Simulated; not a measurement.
A plane-wave DFT run (scalar-relativistic PAW potentials unless the input names others): input and command.

```yaml
crystal:
  lattice:
    - [3.5776148743, 0.0, 0.0]
    - [-1.7888074372, 3.0983053661, 0.0]
    - [0.0, 0.0, 6.3364229674]
  atoms:
    - { symbol: Tl, position: [0.3333333333, 0.6666666667, 0.2478536319] }
    - { symbol: Tl, position: [0.6666666667, 0.3333333333, 0.7521463681] }
    - { symbol: H, position: [0.0, 0.0, 0.0] }
basis:
  ecutwfc: 420
kpoints:
  mp_grid: { grid: [8, 8, 5] }
hamiltonian:
  xc: pbesol
scf:
  occupations: { method: gaussian, width: 0.1 }
  n_extra_bands: 4
output:
  forces: true
  eigenvalues: true
  stress: true
```

```bash
dft run input.yaml --threads 1 --pin off --max-ram 2560MiB --backend cpu --events-out ev --progress --plain --runs-dir out
```

Abridged log:
```
scf.n_extra_bands = 4 over 14 filled bands (N_el = 27.0): the run solves 18 bands
Pseudopotentials: kind: paw
Pseudopotential: Tl, paw, valence charge 13, recommended cutoff 420 eV (normal)
Pseudopotential: H, paw, valence charge 1, recommended cutoff 420 eV (normal)
Functional definition: PBEsol
Crystal: 3 atoms, lattice volume = 70.236 Å³
Basis set: ecut = 420 eV, 1323 PW (Γ), exchange–correlation on 48×48×90 points (8 copies of the dense FFT grid, shifted against one another)
Bands: 18, of which v1, the nominal top of the filled ones, is band 14 counted from 1 (13 counted from 0)
Symmetry: 12 space group operations
Space group: P-3m1 (ITA 164), of the structure as read, at distance tolerance 4.1e-5 Å
k-points: 40 of 320
Initial density: superposition of atomic densities (neutral atoms: chi_scale 0, normalization atom), corrected by the library's trained network
Initial wavefunctions: pseudopotential atomic-orbital guess
Functional: x = pbesol(κ = 0.804, μ = 0.12345679), c = pbesol(β = 0.046)
SCF iter   1: F=—  HF=-22606.186265 eV  |F-HF|=—  |Δ(HF+E_count)|=         —  Δρ=4.96e-3  dr2=2.19e-2  ethr=1.77e-3  ⟨swp⟩=5.8  Hψ=3481  notcnv=0
SCF iter   2: F=—  HF=-22606.179933 eV  |F-HF|=—  |Δ(HF+E_count)|=   6.33e-3  Δρ=2.22e-3  dr2=5.31e-3  ethr=8.10e-5  ⟨swp⟩=1.0  Hψ=1041  notcnv=0
SCF iter   3: F=—  HF=-22606.178584 eV  |F-HF|=—  |Δ(HF+E_count)|=   1.35e-3  Δρ=4.26e-4  dr2=2.15e-4  ethr=1.97e-5  ⟨swp⟩=1.9  Hψ=745  notcnv=0
SCF iter   4: F=—  HF=-22606.178568 eV  |F-HF|=—  |Δ(HF+E_count)|=   1.62e-5  Δρ=1.49e-4  dr2=2.29e-5  ethr=7.95e-7  ⟨swp⟩=2.4  Hψ=1228  notcnv=0
SCF iter   5: F=—  HF=-22606.178560 eV  |F-HF|=—  |Δ(HF+E_count)|=   7.95e-6  Δρ=3.91e-5  dr2=9.74e-7  ethr=8.48e-8  ⟨swp⟩=2.5  Hψ=1223  notcnv=0
SCF iter   6: F=-22606.178560 eV  HF=-22606.178560 eV  |F-HF|=9.19e-9  |Δ(HF+E_count)|=   1.14e-7  Δρ=8.94e-6  dr2=5.26e-8  ethr=3.70e-10  ⟨swp⟩=6.3  Hψ=3306  notcnv=0
SCF 1 converged in 6 iterations: F = -22606.178560 eV  dr2 = 5.26e-8
SCF converged after 6 iterations
Free energy (F): -22606.178560 eV
Harris-Foulkes:  -22606.178560 eV  (|F-HF|=9.19e-9)
Internal energy: -22606.171288 eV  (E = F + TS)
E sigma→0 (E₀):  -22606.174924 eV
Entropy (-TS):   -0.007273 eV (-2.424 meV/atom)
Fermi energy:    7.898612 eV
--- Forces (eV/Å), atoms counted from 1 ---
  atom   1  Tl     0.00000000     0.00000000    -0.06837280
  atom   2  Tl     0.00000000     0.00000000     0.06837280
  atom   3  H      0.00000000     0.00000000     0.00000000
--- Stress (GPa, compression-positive) ---
       -2.598318       0.000000       0.000000
        0.000000      -2.598318       0.000000
        0.000000       0.000000      -2.168156
  P = ⅓ Tr σ = -2.4549 GPa (-24.549 kbar)
```

Apart from outputs and the relaxation, which only the reference makes, the input differs from a reference run on usual settings in scf.n_extra_bands: not typed → 4; hamiltonian.xc: "pbe" → "pbesol"; kpoints.mp_grid.grid: [12, 12, 8] → [8, 8, 5]. The reference, at the same geometry, ended its own course with pressure -0.01 GPa, largest force 0.000 eV/Å, no gap on the mesh. This run converged in 6 SCF iterations with a total energy on another zero, pressure -2.45 GPa, largest force 0.068 eV/Å, no gap on the mesh. Its k mesh is looser than usual. The Hamiltonian differs as well, so the change in the result can't be put down to that alone.

The run took 3.8 s on 1 thread of Arm Neoverse V2, with other jobs on the host, peak memory 0.3 GiB.